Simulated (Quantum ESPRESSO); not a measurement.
Crystal: SiC.

```
Si C
1.0
     0.00000    2.41751    2.41751
     2.41751    0.00000    2.41751
     2.41751    2.41751    0.00000
Si C
1 1
Direct
  0.00000 0.00000 0.00000
  0.50000 0.50000 0.50000
```

The cell was built by a generator and needn't be a form met in nature.

```yaml
Program: Quantum ESPRESSO 7.5
Task: energy-loss spectrum
Functional: PBEsol
Potentials_or_basis: PseudoDojo 0.4 SR PBEsol stringent
Cutoff: 1116 eV
Density_cutoff: 4463 eV
k_mesh: 6 × 6 × 6, shifted
Occupations: fermi-dirac, width 0.05 eV
Spin: no spin polarisation
Iterations: 400
Mixing_beta: 0.5
Most_SCF_iterations: 120
SCF_threshold: 4e-10 Ry
```

Loss function by the Lanczos method: RPA with local fields, q = (0.212, 0.212, 0.000) Å⁻¹, 400 iterations, broadening 0.41 eV, up to 40 eV.

Question: Where does the loss function peak?

Answer: The main peak lies at 18.2 eV with height 3.99.

Energy-loss function at q = [0.21213, 0.21213, 0.0] (Å⁻¹, cartesian):
```csv
energy (eV),loss
0.0,0.000
1.8,0.007
3.4,0.017
5.2,0.080
7.0,0.134
8.6,0.195
10.4,0.307
12.2,0.486
13.8,0.735
15.6,1.365
17.4,3.257
19.0,3.407
20.8,1.520
22.4,0.945
24.2,0.671
26.0,0.453
27.6,0.306
29.4,0.216
31.2,0.177
32.8,0.158
34.6,0.131
36.4,0.105
38.0,0.093
39.8,0.090
```

Spectra converge slowly with the k mesh, and this one (6 × 6 × 6) leaves small humps uncertain. From two thirds of the Lanczos chain to all of it the curve moves by up to 8 % of its peak.

Caveat: the k mesh is coarse (spacing up to 0.38 Å⁻¹), so the values aren't converged; the wave vector is under the mesh spacing, so the intraband response is poorly sampled.

The Quantum ESPRESSO run behind this (2 atoms in its input) took 14 min of wall time on one thread of Arm Neoverse V2. The host was shared, so the time is rough.
